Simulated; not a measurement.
**Formation energy of EuBr2 (CdCl2-type structure)**

Method: PBE, scalar-relativistic; collinear spin; PAW, 420 eV, Γ-centred 10×10×10 mesh, 0.05 eV Gaussian smearing; PAW files: the program's generated set soft_2.

This is a trial structure made by placing the elements on a prototype's sites, so it needn't be the stable form.

It takes space group R-3m (No. 166, trigonal). The conventional cell has a = 4.524 Å, b = 4.524 Å, c = 20.699 Å, α = 90.00°, β = 90.00°, γ = 120.00°. Eu (site symmetry -3m) is surrounded by 6 Br at 3.05 Å. Br (site symmetry 3m) has 3 Eu at 3.05 Å as nearest neighbours. (Shells end 15 % past the nearest neighbour.)

The elements were computed in their standard states with the same datasets, cutoff and functional. The compound's run is ferromagnetic, with site spin moments Eu 6.88 μB. Total energies depend on the potentials used, so only differences within one code and one set of settings carry meaning.

Energy of the relaxed cell (3 atoms, smearing extrapolated to zero): -14338.965 eV. Elements, in eV/atom: Eu -8766.469, Br -2783.181.

Q: What is the formation energy?

A: [-14338.965 − (1 × -8766.469 + 2 × -2783.181)] / 3 = -2.04 eV/atom, or -197 kJ per mole of atoms.

The value is for 0 K, without zero-point energy. Uncorrected semilocal values for oxides, chalcogenides and halides often miss by tenths of an eV an atom. A negative value shows stability against the elements alone, not against other compounds or structures.

Bader charges against formal ones: Eu +1.50 (+2), Br −0.75 (−1). The cations give up 75 % of the formal charge; Bader charges stay under formal ones because the anions' density reaches into the cations' basins.

Formal charges Eu²⁺, Br⁻ leave Eu²⁺ with an open 4f⁷ shell. A part-filled shell gives a gap only if something splits it: here on each such atom exchange fills one spin channel and leaves the other empty, so the half-filled shell acts almost as a closed one, and the gap is 0.95 eV.

Semilocal functionals without a U place occupied f levels too high and empty ones too low, so gaps that touch them come out too small. No spin–orbit coupling, a notable omission for heavy elements. The run wasn't fully tested for a lower electronic state. Site moments are of spin, integrated over atomic spheres. The structure is built of weakly bound layers, and this functional has no dispersion term, so their spacing and all that hangs on it (volume, the soft elastic constants, low modes, dielectric constants) are poorly given. The moments were started parallel, and the real magnetic order may be another.

Timing: the run behind this (3 atoms in its input, 2 SCF iterations) took 85 s (wall time) on 2 threads of Arm Neoverse V2, with a peak memory of 1.5 GiB. Launch command: `dft run input.yaml --threads 2 --pin off --max-ram 2662MiB --backend cpu --events-out ev --progress --plain --runs-dir out`. The host was shared, and the program was a development build.
